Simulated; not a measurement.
Level of theory: DFT PBE, scalar-relativistic, plane waves, PAW. Settings: cutoff 420 eV, Γ-centred meshes spaced at most about 0.3 Å⁻¹, and about 0.25 Å⁻¹ or finer for metals (2π included), Gaussian smearing. No spin polarisation in the final relaxations.

Each of these unrelaxed guesses is relaxed in cell and atoms within its symmetry. A guess keeps its type if space group and coordination stay and the shape of the cell changes little (axis ratios within about 15 %, angles within 6°); the volume may change.

1. BiTe3O2

Space group P4/mmm (No. 123). a = 4.291 Å, b = 4.291 Å, c = 9.241 Å, α = 90.00°, β = 90.00°, γ = 90.00°
| atom | site | symmetry | x | y | z |
| --- | --- | --- | --- | --- | --- |
| Bi | 1d | 4/mmm | 0.5000 | 0.5000 | 0.5000 |
| Te | 2h | 4mm | 0.5000 | 0.5000 | 0.7714 |
| Te | 1a | 4/mmm | 0.0000 | 0.0000 | 0.0000 |
| O | 2f | mmm. | 0.0000 | 0.5000 | 0.0000 |

2. Al3GaSb4

Space group Pmm2 (No. 25). a = 4.035 Å, b = 8.070 Å, c = 5.706 Å, α = 90.00°, β = 90.00°, γ = 90.00°
```json
{"atom": "Al", "site": "2h", "symmetry": "m..", "x": "0.5000", "y": "0.2500", "z": "0.5000"}
{"atom": "Al", "site": "1b", "symmetry": "mm2", "x": "0.0000", "y": "0.5000", "z": "0.0000"}
{"atom": "Ga", "site": "1a", "symmetry": "mm2", "x": "0.0000", "y": "0.0000", "z": "0.0000"}
{"atom": "Sb", "site": "2g", "symmetry": "m..", "x": "0.0000", "y": "0.2500", "z": "0.2500"}
{"atom": "Sb", "site": "1d", "symmetry": "mm2", "x": "0.5000", "y": "0.5000", "z": "0.7500"}
{"atom": "Sb", "site": "1c", "symmetry": "mm2", "x": "0.5000", "y": "0.0000", "z": "0.7500"}
```

3. Ga2SeS2

Space group P-3m1 (No. 164). a = 4.299 Å, b = 4.299 Å, c = 7.262 Å, α = 90.00°, β = 90.00°, γ = 120.00°
```tsv
atom	site	symmetry	x	y	z
Ga	2d	3m.	0.3333	0.6667	0.2605
Se	1a	-3m.	0.0000	0.0000	0.0000
S	2d	3m.	0.3333	0.6667	0.6305
```

Question: Which keep their type?

Answer: Guesses 1 and 2 keep their type.

```json
{"guess": "1", "kept": "yes", "start group": "P4/mmm", "end group": "P4/mmm", "V start (Å³/atom)": "28.4", "V end": "29.8", "b/a and c/a, end over start": "1.00, 1.15", "nearest neighbours start": "Bi 2, O 2, Te 1/4", "nearest neighbours end": "Bi 2, O 2, Te 1/4"}
{"guess": "2", "kept": "yes", "start group": "Pmm2", "end group": "Pmm2", "V start (Å³/atom)": "23.2", "V end": "30.1", "b/a and c/a, end over start": "1.00, 1.00", "nearest neighbours start": "Al 4, Ga 4, Sb 4", "nearest neighbours end": "Al 4, Ga 4, Sb 4"}
{"guess": "3", "kept": "no", "start group": "P-3m1", "end group": "P-3m1", "V start (Å³/atom)": "23.2", "V end": "23.2", "b/a and c/a, end over start": "1.00, 1.67", "nearest neighbours start": "Ga 4, S 4, Se 6", "nearest neighbours end": "Ga 3, S 3, Se 6"}
```

Neighbours count within 15 % of an atom's shortest distance; end groups are read at 0.02 Å (0.05 Å in metals).

No dispersion correction is applied, so the spacing and binding between layers, chains or molecules are poorly described (BiTe3O2 P4/mmm, Ga2SeS2 P-3m1). Spin–orbit coupling, which can matter for Bi, Sb and Te, is left out. In BiTe3O2 P4/mmm an odd number of electrons in the primitive cell allows no gap without spin; a larger cell or a magnetic state could open one. A magnetic state wasn't ruled out in cells without spin, among them BiTe3O2 P4/mmm. Cells relaxed within their symmetry can be saddle points.

In counts of neighbours, a slash parts the counts of unlike sites.

Run times: 3 of the runs behind this (PBE cell relaxation; inputs of 5 to 8 atoms) took 4.1 to 7.2 min of wall time each, on one thread of Intel Xeon at 2.5 GHz (Skylake/Cascade Lake). Launch command: `dft run input.yaml --threads 1 --pin off --max-ram 2560MiB --backend cpu --events-out ev --progress --plain --runs-dir out`. The hosts were shared, and the program was a development build.
